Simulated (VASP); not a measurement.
# CaO in VASP: work function with PBE

Aim: the work function of CaO with PBE.

All numbers are computed with VASP 6.6.1; they aren't measurements. Logs are shortened: lines on timing, memory, paths and dates and some standing lists are left out, and cuts for length are marked.

### Step 1. The structure

The cell holds a slab with vacuum, 10 atoms: a = 3.420 Å, b = 4.837 Å, c = 20.841 Å, α = 90.00°, β = 90.00°, γ = 90.00°.

The cell was built by a generator and needn't be a form met in nature.

### Step 2. Work function, PBE

INCAR reads:

```
SYSTEM = CaO
ALGO     = Normal         ! electronic algorithm
DIPOL    = 0.5 0.5 0.500
EDIFF    = 1E-7           ! SCF threshold, eV
ENCUT    = 700            ! plane-wave cutoff, eV
GGA      = PE             ! functional
IDIPOL   = 3            
ISIF     = 2              ! what is computed and relaxed
ISMEAR   = 0              ! smearing method
KPAR     = 4            
LASPH    = .True.         ! aspherical terms in the spheres
LCHARG   = .True.         ! write CHGCAR
LDIPOL   = .True.       
LREAL    = .False.        ! projectors in reciprocal space
LVACPOTAV= .True.       
LVHAR    = .True.       
LWAVE    = .False.        ! write WAVECAR
NELM     = 80             ! most SCF steps
PREC     = Accurate       ! precision mode
SIGMA    = 0.03           ! smearing width, eV
```

KPOINTS reads:

```
k-points
0
Gamma
  8 5 1
  0 0 0
```

POSCAR reads:

```
CaO                                     
1.0
    3.4204027700      0.0000000000      0.0000000000
    0.0000000000      4.8371800000      0.0000000000
    0.0000000000      0.0000000000     20.8407642400
  Ca              O             
     5     5
Direct
     0.0000000000000000    0.0000000000000000    0.3411146803334952
     0.5000000000000000    0.5000000000000000    0.4148682847739401
     0.0000000000000000    0.0000000000000000    0.5000024300000021
     0.5000000000000000    0.5000000000000000    0.5851365652260634
     0.0000000000000000    0.0000000000000000    0.6588853196665051
     0.0000000000000000    0.5000000000000000    0.3421008500015653
     0.5000000000000000    0.0000000000000000    0.4145756448134499
     0.0000000000000000    0.5000000000000000    0.5000024300000021
     0.5000000000000000    0.0000000000000000    0.5854292051865535
     0.0000000000000000    0.5000000000000000    0.6578991499984349
```

Potentials or basis: VASP PAW PBE potentials, release 64 (Ca_sv, O).

On the command line:

```bash
$ cat potpaw_PBE.64/Ca_sv/POTCAR potpaw_PBE.64/O/POTCAR > POTCAR
$ mpirun -np 4 vasp_std > vasp.out
```

OUTCAR:

```text
SYSTEM = CaO
   EDIFF = 1E-7
   ENCUT = 700
   GGA = PE
   ISIF = 2
   ISMEAR = 0
   LASPH = .True.
   LREAL = .False.
   NELM = 80
   PREC = Accurate

 ion  position               nearest neighbor table
   1  0.000  0.000  0.341-   7 2.30   7 2.30   6 2.42   6 2.42
   2  0.500  0.500  0.415-   6 2.29   6 2.29   7 2.42   7 2.42   8 2.46   8 2.46
   3  0.000  0.000  0.500-   8 2.42   8 2.42   9 2.47   9 2.47   7 2.47   7 2.47
   4  0.500  0.500  0.585-  10 2.29  10 2.29   9 2.42   9 2.42   8 2.46   8 2.46
   5  0.000  0.000  0.659-   9 2.30   9 2.30  10 2.42  10 2.42
   6  0.000  0.500  0.342-   2 2.29   2 2.29   1 2.42   1 2.42
   7  0.500  0.000  0.415-   1 2.30   1 2.30   2 2.42   2 2.42   3 2.47   3 2.47
   8  0.000  0.500  0.500-   3 2.42   3 2.42   4 2.46   4 2.46   2 2.46   2 2.46
   9  0.500  0.000  0.585-   5 2.30   5 2.30   4 2.42   4 2.42   3 2.47   3 2.47
  10  0.000  0.500  0.658-   4 2.29   4 2.29   5 2.42   5 2.42

  LATTYP: Found a simple orthorhombic cell.
 ALAT       =     3.4204027700
 B/A-ratio  =     1.4142135664
 C/A-ratio  =     6.0930731383

  Lattice vectors:

 A1 = (   3.4204027700,   0.0000000000,   0.0000000000)
 A2 = (   0.0000000000,   4.8371800000,   0.0000000000)
 A3 = (   0.0000000000,   0.0000000000,  20.8407642400)

Analysis of symmetry for initial positions (statically):
=====================================================================
 Subroutine PRICEL returns:
 Original cell was already a primitive cell.

 Routine SETGRP: Setting up the symmetry group for a
 simple orthorhombic supercell.

 Subroutine GETGRP returns: Found  8 space group operations
 (whereof  8 operations were pure point group operations)
 out of a pool of  8 trial point group operations.

The static configuration has the point symmetry D_2h.

Analysis of symmetry for dynamics (positions and initial velocities):
=====================================================================
 Subroutine PRICEL returns:
 Original cell was already a primitive cell.

 Routine SETGRP: Setting up the symmetry group for a
 simple orthorhombic supercell.

 Subroutine GETGRP returns: Found  8 space group operations
 (whereof  8 operations were pure point group operations)
 out of a pool of  8 trial point group operations.

The dynamic configuration has the point symmetry D_2h.

 Subroutine INISYM returns: Found  8 space group operations
 (whereof  8 operations are pure point group operations),
 and found     1 'primitive' translations

[... 112 lines left out ...]
   NUPDOWN=      -1.0000    fix difference up-down
   EMIN   =  10.00;   EMAX   =-10.00  energy-range for DOS
   EFERMI =   0.00;   METHOD = LEGACY
   ISMEAR =     0;   SIGMA  =   0.03  broadening in eV -4-tet -1-fermi 0-gaus
   EFERMI_NEDOS =   21; number of points for ismear=-14 and -15
   IALGO  =     38    algorithm
   IMIX   =      4    mixing-type and parameters
     AMIX     =   0.40;   BMIX     =  1.00
     AMIX_MAG =   1.60;   BMIX_MAG =  1.00
  volume/ion in A,a.u.               =      34.48       232.69
  Fermi-wavevector in a.u.,A,eV,Ry     =   1.005952  1.900973 13.768263  1.011939
  Thomas-Fermi vector in A             =   2.138663
   LORBIT       =      0    0 simple, 1 ext, 2 COOP (PROOUT), +10 PAW based schemes
   GGA     = PE    functional components
   LHFCALC =     F    Hartree Fock is set to
   AEXX    =    0.0000 exact exchange contribution
   IVDW    =     0    specifies the selected vdW correction
   LEPSILON=     F    determine dielectric tensor
   LRPA    =     F    only Hartree local field effects (RPA)
 non-spin polarized calculation
 Gauss-broadening in eV      SIGMA  =   0.03
  energy-cutoff  :      700.00
  volume of cell :      344.81
 maximum number of plane-waves:     14543
 NGX is ok and might be reduce to    30
   NGX = 15   NGY = 21   NGZ = 89

 number of electron      79.9999992 magnetization

 dipolmoment           0.000000      0.000000     -0.001927 electrons x Angstroem

 Free energy of the ion-electron system (eV)
  ---------------------------------------------------
  ext. energy  EPLUGINS =         0.00000000
  ---------------------------------------------------
  free energy    TOTEN  =       -60.95498010 eV

  energy without entropy =      -60.95498010  energy(sigma->0) =      -60.95498010

 E-fermi :  -0.6349     XC(G=0):  -4.9819

 val. band max:       -0.8567744738   @ k =   0.0000   0.0000   0.0000
 cond. band min:       1.1262548077   @ k =   0.0000   0.0000   0.0000
 fundamental gap:      1.9830292815
 Fermi energy:        -0.6349160519

 k-point     1 :       0.0000    0.0000    0.0000
  band No.  band energies     occupation
      1     -40.3332      2.00000
      2     -40.3130      2.00000
      3     -39.7608      2.00000
      4     -38.5677      2.00000
      5     -38.5512      2.00000
      6     -21.7380      2.00000
[... 754 lines left out ...]
     47       4.3578      0.00000
     48       4.6191      0.00000

------------------------ aborting loop because EDIFF is reached ----------------------------------------

  FORCE on cell =-STRESS in cart. coord.  units (eV):
  Direction    XX          YY          ZZ          XY          YZ          ZX
  --------------------------------------------------------------------------------------
  -------------------------------------------------------------------------------------
  Total        4.6992395     -8.4878063     -0.2273126      0.0000000      0.0000000      0.0000000
  in kB       21.8350920    -39.4387283     -1.0562118      0.0000000      0.0000000      0.0000000
  external PRESSURE =      -6.2199493 kB  Pullay stress =       0.0000000 kB

 VOLUME and BASIS-vectors are now :
 -----------------------------------------------------------------------------
  energy-cutoff  :      700.00
  volume of cell :      344.81
      direct lattice vectors                 reciprocal lattice vectors
     3.420402770  0.000000000  0.000000000     0.292363229  0.000000000  0.000000000
     0.000000000  4.837180000  0.000000000     0.000000000  0.206732022  0.000000000
     0.000000000  0.000000000 20.840764240     0.000000000  0.000000000  0.047982885

 POSITION                                       TOTAL-FORCE (eV/Angst)
 -----------------------------------------------------------------------------------
      0.00000      0.00000      7.10909        -0.000000      0.000000      0.004451
      1.71020      2.41859      8.64617        -0.000000      0.000000      0.001826
      0.00000      0.00000     10.42043        -0.000000      0.000000      0.000000
      1.71020      2.41859     12.19469        -0.000000      0.000000     -0.001826
      0.00000      0.00000     13.73167        -0.000000      0.000000     -0.004451
      0.00000      2.41859      7.12964        -0.000000      0.000000     -0.001142
      1.71020      0.00000      8.64007        -0.000000      0.000000     -0.004028
      0.00000      2.41859     10.42043        -0.000000      0.000000      0.000000
      1.71020      0.00000     12.20079        -0.000000     -0.000000      0.004028
      0.00000      2.41859     13.71112         0.000000      0.000000      0.001142
 -----------------------------------------------------------------------------------
    total drift:                                0.000000      0.000000     -0.491103

  FREE ENERGIE OF THE ION-ELECTRON SYSTEM (eV)
  ---------------------------------------------------
  free  energy   TOTEN  =       -60.9549800978 eV

  energy  without entropy=      -60.9549800978  energy(sigma->0) =      -60.95498010

 vacuum level on the upper side and lower side of the slab         2.657         2.678
```

Run time: 2.2 min. Hardware: 4 MPI ranks of Intel Xeon 6975P-C (Granite Rapids), shared host; peak memory 0.67 GiB.

What came out:

```
Free energy                            : -60.9550 eV
Largest force                          : 0.004 eV/Å
Band gap on the k mesh                 : 1.98 eV, direct
Ionisation potential of the upper face : 3.51 eV
```

Forces on the atoms (eV/Å):
```
Ca   0.000  0.000  0.004
Ca   0.000  0.000  0.002
Ca   0.000  0.000  0.000
Ca   0.000  0.000 -0.002
Ca   0.000  0.000 -0.004
O    0.000  0.000 -0.001
O    0.000  0.000 -0.004
O    0.000  0.000  0.000
O    0.000  0.000  0.004
O    0.000  0.000  0.001
```

Levels at points of the mesh, in eV from the valence-band top:
```csv
k point,band 36,band 37,band 38,band 39,band 40,band 41,band 42,band 43,band 44,band 45
"(0.00, 0.00, 0.00)",-0.59,-0.53,-0.39,-0.21,0.00,1.98,2.18,3.04,3.62,4.03
"(0.50, 0.00, 0.00)",-0.72,-0.64,-0.51,-0.40,-0.38,3.18,3.41,3.81,3.83,4.06
```
